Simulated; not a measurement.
Theory: DFT PBE, scalar-relativistic, plane waves, PAW. Cutoff 420 eV, Γ-centred meshes of about 0.25 Å⁻¹ or finer for metals and 0.3 Å⁻¹ for insulators (2π included), Gaussian smearing. No spin polarisation.

A search over trial structures of SbO4 gave this relaxed cell.

```yaml
crystal:
  lattice:
    - [5.12059, 0.00000, 0.00000]
    - [0.00000, 10.50372, 0.00000]
    - [0.00000, 0.00000, 2.95922]
  atoms:
    - { symbol: Sb, position: [0.50000, 0.50000, 0.50000] }
    - { symbol: Sb, position: [0.00000, 0.00000, 0.00000] }
    - { symbol: O, position: [0.07518, 0.55102, 0.50000] }
    - { symbol: O, position: [0.92482, 0.44898, 0.50000] }
    - { symbol: O, position: [0.44645, 0.37656, 0.00000] }
    - { symbol: O, position: [0.55355, 0.62344, 0.00000] }
    - { symbol: O, position: [0.57518, 0.94898, 0.00000] }
    - { symbol: O, position: [0.42482, 0.05102, 0.00000] }
    - { symbol: O, position: [0.05355, 0.87656, 0.50000] }
    - { symbol: O, position: [0.94645, 0.12344, 0.50000] }
```

Wave vectors count in units of this cell's reciprocal vectors.

Problem. Is this structure dynamically stable?

Solution. No. The phonons on a 1×1×4 q mesh of the computed 10-atom cell go imaginary, to 276i cm⁻¹ at q = (0.00, 0.00, -0.50). (Phonon run: 6×4×12 k mesh, Gaussian smearing of 0.10 eV.) A kick in a repeat of the cell lowered it by 27 meV/atom on a coarse mesh, into P1, which no converged run confirmed. Sb has 4 O at 1.99 Å, 2 O at 2.24 Å and 2 Sb at 2.96 Å; around O on its first site lie 1 O at 1.32 Å and 1 Sb at 2.24 Å; O on its second site has 2 Sb at 1.99 Å. The phonon run warned that its eigensolver hadn't fully converged.

No dispersion correction is applied, so the spacing and binding between layers, chains or molecules are poorly described. Spin–orbit coupling, which can matter for Sb, is left out. Phonons of metals hang on the k mesh and the smearing.

Wall times, where recorded: PBE cell relaxation (10 atoms), 11 min on one thread; PBE phonon run, 20 min on 3 threads. They ran on Intel Xeon Platinum 8259CL (Skylake/Cascade Lake). Launch command of the longer: `dft run input.yaml --threads 3 --pin off --max-ram 7680MiB --backend cpu --events-out ev --progress --plain --runs-dir out`. The times give a sense of scale, and aren't a controlled comparison. The hosts were shared, so the times are rough. The program was a development build.
